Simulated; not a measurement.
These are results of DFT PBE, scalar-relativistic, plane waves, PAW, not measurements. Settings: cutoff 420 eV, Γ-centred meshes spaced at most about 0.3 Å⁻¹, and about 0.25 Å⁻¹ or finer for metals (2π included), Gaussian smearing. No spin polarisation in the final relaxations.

Each of these unrelaxed guesses is relaxed in cell and atoms within its symmetry. A guess keeps its type if space group and coordination stay and the shape of the cell changes little (axis ratios within about 15 %, angles within 6°); the volume may change.

1. Sn2F

Space group P6mm (No. 183). a = 4.047 Å, b = 4.047 Å, c = 5.901 Å, α = 90.00°, β = 90.00°, γ = 120.00°
| atom | site | symmetry | x | y | z |
| --- | --- | --- | --- | --- | --- |
| Sn | 2b | 3m. | 0.3333 | 0.6667 | 0.0245 |
| F | 1a | 6mm | 0.0000 | 0.0000 | 0.4552 |

2. InRu3

Space group R-3c:H (No. 167). a = 6.670 Å, b = 6.670 Å, c = 12.245 Å, α = 90.00°, β = 90.00°, γ = 120.00°
| atom | site | symmetry | x | y | z |
| --- | --- | --- | --- | --- | --- |
| In | 6b | -3. | 0.0000 | 0.0000 | 0.0000 |
| Ru | 18e | .2 | 0.4016 | 0.0000 | 0.2500 |

3. ZnSn2N2

Space group Cmmm (No. 65). a = 4.706 Å, b = 4.818 Å, c = 7.745 Å, α = 90.00°, β = 90.00°, γ = 90.00°
```json
{"atom": "Zn", "site": "2b", "symmetry": "mmm", "x": "0.5000", "y": "0.0000", "z": "0.0000"}
{"atom": "Sn", "site": "2d", "symmetry": "mmm", "x": "0.0000", "y": "0.0000", "z": "0.5000"}
{"atom": "Sn", "site": "2c", "symmetry": "mmm", "x": "0.5000", "y": "0.0000", "z": "0.5000"}
{"atom": "N", "site": "4i", "symmetry": "m2m", "x": "0.5000", "y": "0.6521", "z": "0.0000"}
```

4. Yb2B2Mo

Space group I4/mmm (No. 139). a = 3.638 Å, b = 3.638 Å, c = 12.072 Å, α = 90.00°, β = 90.00°, γ = 90.00°
| atom | site | symmetry | x | y | z |
| --- | --- | --- | --- | --- | --- |
| Yb | 4e | 4mm | 0.5000 | 0.5000 | 0.1583 |
| B | 4e | 4mm | 0.5000 | 0.5000 | 0.3573 |
| Mo | 2a | 4/mmm | 0.0000 | 0.0000 | 0.0000 |

Question: Which keep their type?

Answer: Guess 4 keeps its type.

```json
{"guess": "1", "kept": "no", "start group": "P6mm", "end group": "P6/mmm", "V start (Å³/atom)": "27.9", "V end": "22.7", "b/a and c/a, end over start": "-", "nearest neighbours start": "F 6, Sn 3", "nearest neighbours end": "F 8, Sn 8"}
{"guess": "2", "kept": "no", "start group": "R-3c", "end group": "R-3c", "V start (Å³/atom)": "19.7", "V end": "15.9", "b/a and c/a, end over start": "1.00, 0.58", "nearest neighbours start": "In 6, Ru 2", "nearest neighbours end": "In 12, Ru 12"}
{"guess": "3", "kept": "no", "start group": "Cmmm", "end group": "Cmmm", "V start (Å³/atom)": "17.6", "V end": "24.7", "b/a and c/a, end over start": "1.04, 0.54", "nearest neighbours start": "N 2, Sn 4, Zn 2", "nearest neighbours end": "N 1, Sn 4/6, Zn 8"}
{"guess": "4", "kept": "yes", "start group": "I4/mmm", "end group": "I4/mmm", "V start (Å³/atom)": "16.0", "V end": "18.3", "b/a and c/a, end over start": "1.00, 1.09", "nearest neighbours start": "B 1, Mo 2, Yb 5", "nearest neighbours end": "B 1, Mo 2, Yb 5"}
```

Neighbours count within 15 % of an atom's shortest distance; end groups are read at 0.02 Å (0.05 Å in metals).

In Sn2F P6/mmm an odd number of electrons in the primitive cell allows no gap without spin; a larger cell or a magnetic state could open one. The 4f shell of Yb is treated without a Hubbard U. Trial moments died out on the coarse mesh in Yb2B2Mo I4/mmm; another magnetic start might hold. Cells relaxed within their symmetry can be saddle points.

In counts of neighbours, a slash parts the counts of unlike sites.

Wall-clock times, where recorded: PBE single point (2 runs, 5 atoms), 14 to 84 s each; PBE cell relaxation (4 runs, 3 to 8 atoms), 46 s to 12 min each. They ran on one thread of various Arm Neoverse processors. Launch command: `dft run input.yaml --threads 1 --pin off --max-ram 2560MiB --backend cpu --events-out ev --progress --plain --runs-dir out`. This isn't a like-for-like benchmark. The hosts were shared, and the program was a development build.
